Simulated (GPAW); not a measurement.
# TiTe (F-43m) in GPAW: single point with PBE

Aim: the single point of TiTe with PBE.

Everything below comes from runs of GPAW 26.7.0. Logs are shortened: lines on timing, memory, paths and dates and some standing lists are left out, and cuts for length are marked. The log counts tension as positive stress, the text compression.

### 1 The crystal as given

It takes space group F-43m (No. 216, cubic). The conventional cell has a = 6.621 Å, b = 6.621 Å, c = 6.621 Å, α = 90.00°, β = 90.00°, γ = 90.00°. Around Ti (site symmetry -43m) lie 4 Te at 2.87 Å. Te (site symmetry -43m) has 4 Ti at 2.87 Å as nearest neighbours.

The cell comes from a database or a generator and needn't be the stable form of this composition.

### 2 Single point, PBE

The input, run.py:

```python
from ase.io import read
from gpaw import PW
from gpaw.dft import DFT

atoms = read('TiTe.xyz')

dft = DFT(atoms,
          mode=PW(600),
          xc='PBE',
          kpts={'size': (7, 7, 7), 'gamma': True},
          occupations={'name': 'fermi-dirac', 'width': 0.05},
          nbands=19,
          convergence={'density': 1e-05, 'energy': 1e-05},
          maxiter=150,
          txt='gpaw.txt')
print(f'Energy: {dft.calculate_energy():.6f} eV')
print('Forces (eV/A):')
print(dft.calculate_forces().round(4))
print('Stress (eV/A^3):', dft.calculate_stress().round(6))
dft.write_gpw_file('gs.gpw')
```

The input, TiTe.xyz:

```xyz
2
Lattice="0.0000000000 3.3105989600 3.3105989600 3.3105989600 0.0000000000 3.3105989600 3.3105989600 3.3105989600 0.0000000000" Properties=species:S:1:pos:R:3 pbc="T T T"
Ti     0.0000000000      0.0000000000      0.0000000000
Te     1.6552994800      1.6552994800      1.6552994800
```

Potentials or basis: GPAW PAW data sets (gpaw-data 1.2.1), pw.

Started as:

```
> OMP_NUM_THREADS=1 python run.py
```

gpaw.txt:

```text
Diagonalizing LCAO Hamiltonian
Converting LCAO to pw mode

            Te

       Ti

Atoms  # Å, Bohr magnetons
|   | symbol |        x |        y |        z |    initial magnetic moments |
|---|--------|----------|----------|----------|-----------------------------|
| 0 |     Ti | 0.000000 | 0.000000 | 0.000000 | ( 0.0000,  0.0000,  0.0000) |
| 1 |     Te | 1.655299 | 1.655299 | 1.655299 | ( 0.0000,  0.0000,  0.0000) |

Unit cell  # Å
| periodic |        x |        y |        z |  lengths |    angles |
|----------|----------|----------|----------|----------|-----------|
|      yes | 0.000000 | 3.310599 | 3.310599 | 4.681894 | 60.000000 |
|      yes | 3.310599 | 0.000000 | 3.310599 | 4.681894 | 60.000000 |
|      yes | 3.310599 | 3.310599 | 0.000000 | 4.681894 | 60.000000 |

Number of symmetries: 24
Symmetry operations  # r_c * U_cc + t_c -> r_c
|    | kind |            matrix            |
|----|------|------------------------------|
|  0 |  E   |  1, 0, 0,  0, 1, 0,  0, 0, 1 |
|  1 |  σ   |  1, 0, 0,  0, 0, 1,  0, 1, 0 |
|  2 |  σ   |  1, 0,-1,  0, 1,-1,  0, 0,-1 |
|  3 |  C3  |  1, 0,-1,  0, 0,-1,  0, 1,-1 |
|  4 |  C3  |  1,-1, 0,  0,-1, 1,  0,-1, 0 |
|  5 |  σ   |  1,-1, 0,  0,-1, 0,  0,-1, 1 |
|  6 |  σ   |  0, 1, 0,  1, 0, 0,  0, 0, 1 |
|  7 |  C3  |  0, 1, 0,  0, 0, 1,  1, 0, 0 |
|  8 |  C2  |  0, 1,-1,  1, 0,-1,  0, 0,-1 |
|  9 |  S4  |  0, 1,-1,  0, 0,-1,  1, 0,-1 |
| 10 |  C3  |  0, 0, 1,  1, 0, 0,  0, 1, 0 |
| 11 |  σ   |  0, 0, 1,  0, 1, 0,  1, 0, 0 |
| 12 |  S4  |  0, 0,-1,  1, 0,-1,  0, 1,-1 |
| 13 |  C3  |  0, 0,-1,  0, 1,-1,  1, 0,-1 |
| 14 |  S4  |  0,-1, 1,  1,-1, 0,  0,-1, 0 |
| 15 |  C2  |  0,-1, 1,  0,-1, 0,  1,-1, 0 |
| 16 |  C3  |  0,-1, 0,  1,-1, 0,  0,-1, 1 |
| 17 |  S4  |  0,-1, 0,  0,-1, 1,  1,-1, 0 |
| 18 |  S4  | -1, 1, 0, -1, 0, 1, -1, 0, 0 |
| 19 |  C3  | -1, 1, 0, -1, 0, 0, -1, 0, 1 |
| 20 |  C3  | -1, 0, 1, -1, 1, 0, -1, 0, 0 |
| 21 |  S4  | -1, 0, 1, -1, 0, 0, -1, 1, 0 |
| 22 |  σ   | -1, 0, 0, -1, 1, 0, -1, 0, 1 |
| 23 |  C2  | -1, 0, 0, -1, 0, 1, -1, 1, 0 |

BZ-sampling:
  Number of BZ points: 343
  Number of IBZ points: 20

  Monkhorst-Pack size: [7, 7, 7]
  Monkhorst-Pack shift: [0, 0, 0]

K-points  # in reciprocal-cell coordinates
|     |                                coordinates |     weight |
|-----|--------------------------------------------|------------|
|   0 | (  0.00000000,   0.00000000,   0.00000000) | 0.00291545 |
|   1 | (  0.14285714,   0.14285714,   0.00000000) | 0.01749271 |
|   2 | (  0.14285714,   0.14285714,   0.14285714) | 0.02332362 |
|   3 | (  0.28571429,   0.14285714,   0.14285714) | 0.03498542 |
|   4 | (  0.28571429,   0.28571429,   0.00000000) | 0.01749271 |
|   5 | (  0.28571429,   0.28571429,   0.14285714) | 0.06997085 |
|   6 | (  0.28571429,   0.28571429,   0.28571429) | 0.02332362 |
|   7 | (  0.42857143,  -0.28571429,  -0.28571429) | 0.03498542 |
|   8 | (  0.42857143,   0.28571429,  -0.42857143) | 0.13994169 |
|   9 | (  0.42857143,   0.28571429,  -0.28571429) | 0.06997085 |
| ... |                                            |            |
|  19 | (  0.42857143,   0.42857143,   0.42857143) | 0.02332362 |

Plane wave coefficients: 2442
Cutoff: 600.0 eV

Spin-components: 1 (collinear spins)
Bands:           19
Projectors:      11
Spin-degeneracy: 2
Datatype:        complex128

Parallelization:
  kpt:    1
  domain: 1
  band:   1

Density:
  Valence electrons: 18.0
  Components: 1
  Grid points: [27 27 27]
  Charge: 0.0  # |e|

Potential:
  Grid points: [27 27 27]

species:
  Ti:
    name:    Titanium
    Z:       22.0
    valence: 12
    core:    10
    charge:  0.0  # [|e|]
    compensation charges:
      type: gauss
      rc: 0.38  # [Å]
      lmax: 2
    cutoffs:
      filter: 2.23  # [Å]
      core: 1.02  # [Å]
    projectors
    | kind |    occ | energy [eV] | rcut [Å] |
    |------|--------|-------------|----------|
    |   3s |  2.000 |     -62.623 |    1.270 |
    |   4s |  2.000 |      -4.466 |    1.270 |
    |   3p |  6.000 |     -38.862 |    1.058 |
    |   4p |  0.000 |      -1.466 |    1.058 |
    |   3d |  2.000 |      -4.258 |    1.058 |
    |    d |        |      22.953 |    1.058 |

    Using partial waves for Ti as LCAO basis

  Te:
    name:    Tellurium
    Z:       52.0
    valence: 6
    core:    46
    charge:  0.0  # [|e|]
    compensation charges:
      type: gauss
      rc: 0.36  # [Å]
      lmax: 2
    cutoffs:
      filter: 2.09  # [Å]
      core: 3.17  # [Å]
    projectors
    | kind |    occ | energy [eV] | rcut [Å] |
    |------|--------|-------------|----------|
    |   5s |  2.000 |     -15.089 |    1.180 |
    |   5p |  4.000 |      -5.955 |    1.196 |
    |    s |        |      12.123 |    1.180 |
    |    p |        |      21.256 |    1.196 |
    |    d |        |       0.000 |    1.238 |

    Using partial waves for Te as LCAO basis

Reference energy: -208014.697716  # eV

eigensolver:
  PPCG
  Converge bands: occupied
  niter=2

density mixing:
  MSR1-Mixer
  Pratt-step length: 0.05
  Maximum mixing coefficient: 0.75
  Old densities: 10
  SVD Regularization: 0.005
  Good broyden scale: 1.0
  Trust region scale: 1.0
  Backstep threshold: 4.0
  History deletion threshold: 6.0
  Fourier metric: weight=20.0, sigma=0.015

occupation numbers:
  Fermi-Dirac:
    width: 0.0500  # eV

poisson solver:
  ecut: 4800.0  # eV

xc functional:
  name: PBE with 2 nearest neighbor stencil

convergence criteria:
- Maximum integral of absolute [dens]ity change: 1e-05 electrons / valence electron
- Maximum [total energy] change in last 3 cyles: 1e-05 eV / valence electron
- Maximum integral of absolute [eigenst]ate change: 4e-08 eV^2 / valence electron
maximum number of iterations: 150

SCF iterations
|iter     | |      energy | eigst |  dens |
|---------|-|-------------|-------|-------|
|iter:   1| |   -9.696723 | -0.06 |       |
|iter:   2| |   -9.702432 | -2.00 | -1.31 |
|iter:   3| |   -9.708220 | -2.42 | -1.34 |
|iter:   4| |   -9.734662 | -2.22 | -1.77 |
|iter:   5| |   -9.706176 | -2.59 | -1.77 |
|iter:   6| |   -9.706422 | -4.41 | -2.58 |
|iter:   7| |   -9.706496 | -5.48 | -3.06 |
|iter:   8| |   -9.706508c| -6.32 | -3.53 |
|iter:   9| |   -9.706512c| -7.76c| -4.22 |
|iter:  10| |   -9.706512c| -8.20c| -4.91 |
|iter:  11| |   -9.706512c| -8.70c| -5.49c|
SCF steps: 11
Energy contributions relative to reference atoms: (reference = -208014.697716)

Energy contributions:
  Kinetic:           4.109840
  Coulomb:          -5.317238
  Zero:              0.094401
  External:          0.000000
  Xc:               -8.563580
  Entropy:          -0.059869
  Spinorbit:         0.000000
  ----------------------------
  Free energy:      -9.736446
  Extrapolated:     -9.706512

Forces  # eV/Ang
|        x |       y |       z |
|----------|---------|---------|
|  0.00000 | 0.00000 | 0.00000 |  # Ti   0
| -0.00000 | 0.00000 | 0.00000 |  # Te   1

Stress tensor  # eV/Ang^3
|         x |         y |         z |
|-----------|-----------|-----------|
|  0.040567 |  0.000000 | -0.000000 |
|  0.000000 |  0.040567 | -0.000000 |
| -0.000000 | -0.000000 |  0.040567 |

Writing to gs.gpw (mode='')

  __  _  _
 | _ |_)|_||  |
 |__||  | ||/\| - 26.7.0

Input parameters:
  mode=PW(ecut=600.0),
  convergence={'density': 1e-05, 'energy': 1e-05},
  kpts=MonkhorstPack(size=(7, 7, 7), gamma=True),
  maxiter=150,
  nbands=19,
  occupations=Occupations(name='fermi-dirac', width=0.05),
  xc=XC(name='PBE')
# Writing to gs.gpw (mode='')
```

Wall time 21 s (1 thread of Arm Neoverse V1, shared host); peak memory 0.17 GiB.

What came out:

```yaml
Free_energy: -9.7364 eV
Pressure: -6.5 GPa
Band_gap_on_the_k_mesh: none (metal or under the smearing width)
```

Spin-orbit coupling is left out, which matters for the levels of Te.
